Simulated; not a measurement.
The calculation used an electronic-structure code, DFT PBE, scalar-relativistic, plane waves, PAW. Cutoff 420 eV, Γ-centred meshes of about 0.25 Å⁻¹ or finer for metals and 0.3 Å⁻¹ for insulators (2π included), Gaussian smearing. No spin polarisation.

This relaxed LiBe₄ cell comes from a structure search over trial cells.

```cif
data_structure
_symmetry_space_group_name_H-M 'R-3m:H'
_symmetry_Int_Tables_number 166
_cell_length_a 3.6544
_cell_length_b 3.6544
_cell_length_c 11.2113
_cell_angle_alpha 90.000
_cell_angle_beta 90.000
_cell_angle_gamma 120.000
_cell_volume 129.66
loop_
_atom_site_label
_atom_site_type_symbol
_atom_site_symmetry_multiplicity
_atom_site_Wyckoff_symbol
_atom_site_fract_x
_atom_site_fract_y
_atom_site_fract_z
_atom_site_occupancy
Li1 Li 3 b 0.66667 0.33333 0.83333 1
Be1 Be 6 c 0.00000 0.00000 0.90625 1
Be2 Be 6 c 0.00000 0.00000 0.70117 1
```

Task: Is this structure dynamically stable?

Result: As far as tested, yes. The phonons on a 2×2×2 q mesh of the computed 5-atom cell show no imaginary mode. (Phonon run: 12×12×12 k mesh, Gaussian smearing of 0.10 eV.) After random moves of the atoms it relaxes back. The optical modes at Γ run from 345 to 646 cm⁻¹, and the highest mode on the mesh lies at 657 cm⁻¹. Li is surrounded by 8 Be at 2.26 Å and 6 Be at 2.58 Å; Be on its first site has 5 Be at 2.10–2.30 Å, 3 Li at 2.26 Å and 6 Be at 2.55–2.67 Å; Be on its second site is surrounded by 7 Be at 2.21–2.30 Å, 1 Li at 2.26 Å, 3 Be at 2.55 Å and 3 Li at 2.58 Å.

Phonons of metals hang on the k mesh and the smearing.

Wall times, where recorded: PBE cell relaxation (5 atoms), 24 s on one thread; PBE phonon run, 2.8 min on 3 threads. They ran on Arm Neoverse V1. Launch command of the longer: `dft run input.yaml --threads 3 --pin off --max-ram 7680MiB --backend cpu --events-out ev --progress --plain --runs-dir out`. This isn't a like-for-like benchmark. The hosts were shared, so the times are rough. The program was a development build.
